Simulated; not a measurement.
Relaxed sheet of W2CO2 (a trial structure of the M2XT2 fcc type), cell area A = 8.293 Å²:

```xyz
5
Lattice="3.0944 0.0000 0.0000 -1.5472 2.6798 0.0000 0.0000 0.0000 34.0000" Properties=species:S:1:pos:R:3 pbc="T T F"
W     0.0000    1.7866   18.1069
W     1.5472    0.8933   15.8931
C     0.0000    0.0000   17.0000
O     1.5472    0.8933   19.2473
O     0.0000    1.7866   14.7527
```

Computed with DFT PBE+D3(BJ), scalar-relativistic, plane waves, PAW. Cutoff 420 eV; k points 15×15×1 on the computed 5-atom cell (Γ-centred); Gaussian smearing, width 0.10 eV; no spin polarisation. No periodic images along c.

Under biaxial strain, atoms relaxed, stress positive in compression; ΔE is the free energy at this smearing, of which the stress is the derivative:

```csv
strain (%),σxx (N/m),σyy (N/m),ΔE (meV/cell),thickness (Å)
-2,8.632,8.632,85.31,4.586
+2,-7.200,-7.200,77.52,4.406
```

Problem. Which in-plane elastic constants follow from the stresses?

Solution. With εxx = εyy = ε the tension along x is (C11 + C12)ε. The central difference gives C11 + C12 = (8.632 − (-7.200))/0.04 = 395.8 N/m and C22 + C12 = 395.8 N/m. The layer modulus for a change of area, (C11 + C22 + 2C12)/4, is 197.9 N/m.

Problem. Do the energies agree?

Solution. The second difference [ΔE(−ε) + ΔE(+ε)]/(A·ε²) = (85.31 + 77.52) meV/(8.293 Å² × 0.0004) × 16.02 N/m per eV/Å² = 786.4 N/m should equal C11 + C22 + 2C12 = 791.6 N/m; they differ by 0.7 %, so the two routes agree. The stress in compression and in tension differ in size because of the third-order constants.

Problem. The unstrained thickness between the outer atoms is 4.495 Å. How does it respond?

Solution. d ln t/dε = (4.406 − 4.586)/(4.495 × 0.04) = -1.00: the sheet thins as it is stretched, as its bonds turn towards the plane.

Spin polarisation was left out, and a magnetic state may lie lower.

The sheet strongly resists a change of area, with a layer modulus of 197.9 N/m. This probably reflects its continuous network of polar covalent W–C and W–O bonds, in which tungsten d orbitals mix with carbon and oxygen p orbitals. Bond rotation alone doesn't accommodate the strain: with rigid bond lengths, the relaxed geometry would require much stronger thinning than the computed response of -1.00. The bonds must therefore stretch as well as tilt, and this stretching helps explain the high stiffness. The volume enclosed between the outer oxygen planes accordingly grows under tension, because the thinning offsets only part of the gain in area. The larger stress in compression fits the usual anharmonicity of bonding, where short-range repulsion rises faster than the restoring force on extension. The equal stresses along x and y follow from the threefold symmetry of the lattice and are no independent evidence of isotropy. Equal biaxial strain fixes only the sum of C11 and C12, so neither the in-plane Poisson ratio nor the shear stiffness follows from these data.

Wall times with 5 atoms in the input, where recorded: PBE+D3(BJ) relaxation (5 runs), 64 to 83 s each; PBE+D3(BJ) cell relaxation, 79 s. They ran on one thread (processor not recorded). Each time covers all that its run computed. The program was a development build.
